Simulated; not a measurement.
## Sr₂AlO₃: competing structures

The calculation used DFT PBE, scalar-relativistic, plane waves, PAW. Settings: cutoff 420 eV, Γ-centred meshes spaced at most about 0.3 Å⁻¹, and about 0.25 Å⁻¹ or finer for metals (2π included), Gaussian smearing. Spin is collinear in cells that carry moments; the others ran without spin or lost their moments.

Energies over the elements count from the elements' standard structures at the same level (O₂ as a molecule), with no fitted energy shifts.

All energies are static (0 K, no zero-point motion). Larger cells and other orderings weren't all tried, so the list isn't exhaustive. In P-3m1, P6mm an odd number of electrons in the primitive cell allows no gap without spin; a larger cell or a magnetic state could open one. A magnetic state wasn't ruled out in cells without spin, among them P-3m1, P6mm. The magnetic state reached may not be the lowest.

Invented guesses were relaxed alike, and ends that match in structure, energy and magnetic state were merged. ΔE counts from the first row. Coordination counts O atoms around Al and Sr (those within 1.25 times the shortest such distance or 1.15 times the sum of covalent radii, 1.27 where that leaves under three; a plus sign parts nearer from farther groups; the shortest distance is added where it exceeds 1.18 times the sum of covalent radii). The ends were matched against large subsets of the Crystallography Open Database and the Materials Project, so a missing match doesn't prove that a structure is unreported.

```
#           reached from  type and space group  atoms  Å³/atom            coordination  ΔE (meV/atom)  gap on mesh (eV)           moments  in databases
1  Li3DySb2 type (P-3m1)       P-3m1 (No. 164)      6     14.0            Sr 3+3, Al 6              0              0.00              none      no match
2            random cell      P6/mmm (No. 191)      6     18.9   Sr 6, Al 6 from 3.1 Å            681              0.00  parallel, 0.3 μB      no match
3  TbB2Ru3 type (P6/mmm)      P6/mmm (No. 191)      6     20.1  Sr 6, Al 12 from 3.6 Å            814              0.00  parallel, 0.4 μB      no match
4            random cell        P6mm (No. 183)      6     18.3            Sr 2+3, Al 1            954              0.00              none      no match
```

The lowest: Space group P-3m1 (No. 164), trigonal, a = 3.324 Å, c = 8.804 Å. Sr is surrounded by 3 O at 2.46 Å, 3 O at 2.70 Å, 6 Sr at 3.32 Å and 3 Al at 3.45 Å; Al has 6 O at 2.15 Å, 6 Al at 3.32 Å and 6 Sr at 3.45 Å; O on a site of symmetry 3m is surrounded by 3 Al at 2.15 Å, 3 Sr at 2.70 Å and 3 O at 2.71 Å; O on a site of symmetry -3m has 6 Sr at 2.46 Å. Its energy over the elements is −2.17 eV/atom. It lies below the elements, which doesn't yet make it stable against other compounds or structures. An observed structure of this formula, if there is one, may be missing.

Space group P-3m1 (No. 164). a = 3.324 Å, b = 3.324 Å, c = 8.804 Å, α = 90.00°, β = 90.00°, γ = 120.00°
```csv
atom,site,symmetry,x,y,z
Sr,2d,3m.,0.6667,0.3333,0.6748
Al,1a,-3m.,0.0000,0.0000,0.0000
O,2d,3m.,0.6667,0.3333,0.1089
O,1b,-3m.,0.0000,0.0000,0.5000
```

The second: Space group P6/mmm (No. 191), hexagonal, a = 6.141 Å, c = 3.466 Å. Sr is surrounded by 6 O at 2.48 Å; around Al lie 6 O at 3.07 Å and 2 Al at 3.47 Å (long against the sum of covalent radii); O is surrounded by 4 Sr at 2.48 Å, 4 O at 3.07 Å and 2 Al at 3.07 Å. Counting O atoms around Al and Sr, the first has Sr 3+3, Al 6 and the second has Sr 6, Al 6 from 3.1 Å. Cells relaxed within their symmetry can be saddle points. Some structure types and database cells were kept out of the candidates from the start, so a known form may be missing.
